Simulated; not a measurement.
Theory: DFT PBE, scalar-relativistic, plane waves, PAW. All cells share a 420 eV cutoff and Γ-centred k meshes spaced at most about 0.3 Å⁻¹ (about 0.25 or finer for metals, 2π included). No spin polarisation.

Each guess is relaxed in cell and atoms at zero pressure, on a coarse mesh first where it starts far from rest and then on a converged one. The steps can't lower the symmetry of the start, but it can rise. Energies are static (0 K, no zero-point motion).

Two unrelaxed guesses for Zn3SO2:

A.

```yaml
crystal:
  lattice:
    - [3.43143, 0.00000, 0.00000]
    - [-1.71571, 2.97170, 0.00000]
    - [0.00000, 0.00000, 8.40525]
  atoms:
    - { symbol: Zn, position: [0.00000, 0.00000, 0.75000] }
    - { symbol: Zn, position: [0.33333, 0.66667, 0.41667] }
    - { symbol: Zn, position: [0.66667, 0.33333, 0.08333] }
    - { symbol: S, position: [0.00000, 0.00000, 0.00000] }
    - { symbol: O, position: [0.33333, 0.66667, 0.66667] }
    - { symbol: O, position: [0.66667, 0.33333, 0.33333] }
```

B.

```yaml
crystal:
  lattice:
    - [-1.71571, 1.71571, 7.27916]
    - [1.71571, -1.71571, 7.27916]
    - [1.71571, 1.71571, -7.27916]
  atoms:
    - { symbol: Zn, position: [0.00000, 0.00000, 0.00000] }
    - { symbol: Zn, position: [0.66667, 0.66667, 0.00000] }
    - { symbol: Zn, position: [0.33333, 0.33333, 0.00000] }
    - { symbol: S, position: [0.50000, 0.50000, 0.00000] }
    - { symbol: O, position: [0.16667, 0.16667, 0.00000] }
    - { symbol: O, position: [0.83333, 0.83333, 0.00000] }
```

Problem. Do they relax into the same structure? If not, which is lower?

Solution. No. A ends lower, by 225 meV/atom. A: P3m1 at 14.3 Å³/atom → P3m1 at 14.7 Å³/atom; B: I4/mmm at 14.3 Å³/atom → I4/mmm at 12.6 Å³/atom. Counting O or S atoms around Zn (for each partner element, those within 1.25 times its shortest distance or 1.15 times the sum of covalent radii, where it is the nearest in units of that sum or under 1.3; a plus sign parts groups by distance over the sum of covalent radii; a slash parts the counts of unlike sites), the end of A has Zn 4 and the end of B has Zn 2+4/4+2. End of A. Conventional cell: a = 3.460 Å, c = 8.511 Å. Zn on its first site has 3 O at 2.08 Å and 1 S at 2.34 Å; S is surrounded by 4 Zn at 2.26–2.34 Å; around O on its first site lie 4 Zn at 1.99–2.08 Å; 3 more sites not described. End of B. Conventional cell: a = 3.388 Å, c = 13.139 Å. Around Zn on a site of symmetry 4/mmm lie 2 O at 2.25 Å and 4 S at 2.40 Å; around S lie 6 Zn at 2.37–2.40 Å; around O lie 1 Zn at 1.96 Å, 1 Zn at 2.25 Å and 4 Zn at 2.40 Å; 1 more site not described.

Cells without such a test can be saddle points. Shaken at random and relaxed again, the end of A came back.
